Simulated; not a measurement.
A set of 12 reactions (ligand exchange), with CCSD(T)/CBS values in kJ/mol:

```tsv
reaction	ΔE
`[Cl][AlH][Cl]` + CH₃OH → `C[O][AlH][Cl]` + HCl	23.1
`[CH3][Sb]([CH3])[SiH3]` + `[CH3][Al]([OH])[OH]` → `[CH3][Al]([OH])[O][SiH3]` + `[CH3][SbH][CH3]`	-75.8
`C#[C][Al]([F])[F]` + HCl → `C#[C][Al]([F])[Cl]` + H–F	20.7
`C=[C](F)[AlH][OH]` + CH₃SH → `C[S][AlH][OH]` + `C=CF`	-104.5
`C[C](=S)[GeH3]` + `O[SiH](O)O` → `O[SiH](O)[O][GeH3]` + `CC=S`	-48.5
`CC[O][Ga]([F])[Cl]` + NH₃ → `[NH2][Ga]([F])[Cl]` + `CCO`	9.2
`CB(C)Cl` + `CCO` → `CCOB(C)Cl` + CH₄	-145.6
`CB(C)Cl` + `N=C=O` → `CB(Cl)N=C=O` + CH₄	-102.3
`O[SiH2][NH][AlH2]` + `O[Si](F)(Cl)Cl` → `O[SiH2]O[Si](F)(Cl)Cl` + `[NH2][AlH2]`	-59.3
`[CH3][In]([OH])[Br]` + H–F → `[CH3][In]([OH])[F]` + HBr	85.2
`B/C=C/CC` + `C=C(N)O` → `BOC(=C)N` + `C=CCC`	-93.7
`O[Si@H](F)[Si@H](O)F` + HCl → `O[Si@H](Cl)[Si@@H](O)F` + H–F	31.8
```

Isolated molecules relaxed with PBE0-D4/def2-TZVP; ΔE leaves out vibrations. CBS: MP2 limit from def2 TZ/QZ plus the TZ coupled-cluster correction, frozen cores. This one scheme is used for every species. DFT in def2-TZVPP. B3LYP here is the variant with VWN-RPA as its local correlation; programs differ in this. def2 core potentials past Kr. For Br, Ga, Ge, In, Sb outer-core shells are correlated without core-valence functions, which leaves a few kJ/mol of doubt a bond. Scalar relativity is left out up to krypton. One conformer a species, not always the lowest.

Task: Give the mean, mean absolute and largest difference (level minus CCSD(T)/CBS, kJ/mol) for: PBE0-D4, B3LYP-D4, ωB97X-V, B2PLYP, PBE, r2SCAN, PBE0, B3LYP, HF/def2-TZVPP, MP2/def2-TZVPP, SCS-MP2/def2-TZVPP, CCSD/def2-TZVPP, MP2/def2-QZVPP, SCS-MP2/def2-QZVPP. (Best estimate.)

Result: Computed: 
| level | mean | mean absolute | largest |
| --- | --- | --- | --- |
| PBE0-D4 | 1.5 | 4.0 | 10.5 |
| B3LYP-D4 | -2.0 | 4.7 | -7.5 |
| ωB97X-V | -0.6 | 3.3 | -8.9 |
| B2PLYP | -1.7 | 4.8 | -9.6 |
| PBE | 2.8 | 5.0 | 15.5 |
| r2SCAN | -0.1 | 2.6 | -7.5 |
| PBE0 | 1.9 | 3.8 | 7.8 |
| B3LYP | -1.5 | 5.8 | -12.0 |
| HF/def2-TZVPP | -4.7 | 10.8 | -37.9 |
| MP2/def2-TZVPP | -0.7 | 2.7 | -6.1 |
| SCS-MP2/def2-TZVPP | -1.9 | 4.5 | -12.4 |
| CCSD/def2-TZVPP | -0.9 | 3.7 | -11.5 |
| MP2/def2-QZVPP | -0.5 | 2.3 | -5.1 |
| SCS-MP2/def2-QZVPP | -1.7 | 3.3 | -9.8 |

The largest T1 diagnostic in the set is 0.018, for `N=C=O` (customary mark 0.02).

CCSD(T)/CBS is a level of theory with its own doubt, and the functionals carry their triple-zeta basis error, so these figures describe this set and don't rank the functionals.

Wall-clock times of runs on species here (2 to 14 atoms): PBE0-D4/def2-TZVPP single point (41 runs), 0.15 to 7.5 s each on 2 to 4 threads, plus one NVIDIA H100 GPU for 3 of the runs; wB97X-V/def2-TZVPP single point (41 runs), 0.4 to 18 s each on 2 to 4 threads, plus one NVIDIA H100 GPU for 3 of the runs; PBE0-D4/def2-TZVP relaxation (41 runs), 0.65 s to 2.7 min each on 2 to 4 threads, plus one NVIDIA H100 GPU for 5 of the runs; PBE0-D4/def2-TZVP vibrational analysis (35 runs), 1.2 s to 6.4 min each on 2 to 4 threads, plus one NVIDIA H100 GPU for 2 of the runs. They ran on various AMD EPYC, Arm Neoverse and Intel Xeon processors (where recorded). Some hosts and some GPUs were shared, and the program was a development build.
